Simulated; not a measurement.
# An input for SrI₂

System: SrI₂, a generated cell with substituted elements and displaced atoms (not relaxed); the cell holds 3 atoms.

Method: DFT, PBE, PAW, plane waves, scalar-relativistic in a development build ahead of 0.2.0.

```yaml
crystal:
  lattice:
    - [4.807759, -0.048805, -0.011812]
    - [-2.446146, 4.052587, -0.094606]
    - [-0.013493, -0.132586, 5.610204]
  atoms:
    - { symbol: I, position: [0.329797, 0.649065, 0.523795] }
    - { symbol: I, position: [0.710555, 0.332871, 0.475954] }
    - { symbol: Sr, position: [0.018829, 0.007948, 0.00801] }
hamiltonian:
  xc: pbe
  pseudopotentials: { kind: paw }
basis:
  ecutwfc: 420
kpoints:
  mp_grid: { grid: [5, 5, 4] }
scf:
  occupations: { method: fermi_dirac, width: 0.1 }
  lower_state_search: "off"
  algorithm: density_mixing
  max_iter: 100
  mixing: { algorithm: anderson, ndim: 8, beta: 3.0 }
output:
  forces: true
  stress: true
```

The run was started with:
```sh
dft run input.yaml --threads 2 --pin off --max-ram 5120MiB --backend cpu --events-out ev --progress --plain --runs-dir out
```

Machine: 2 threads of Arm Neoverse V1 (shared host).

**Question.** Does the program run this input?

**Answer.** No, it refuses it: invalid value for `scf.mixing.beta`: must be finite and in (0, 1]; got 3

**Question.** What has to change?

**Answer.** The setting at fault is “Anderson, β 3.0, history 8”: with the default settings (MSR1 mixing, preconditioner Kerker) the same cell converges in 8 iterations, with no gap on the k-mesh. Changes that cure it: β lowered to 0.75 (7 iterations).
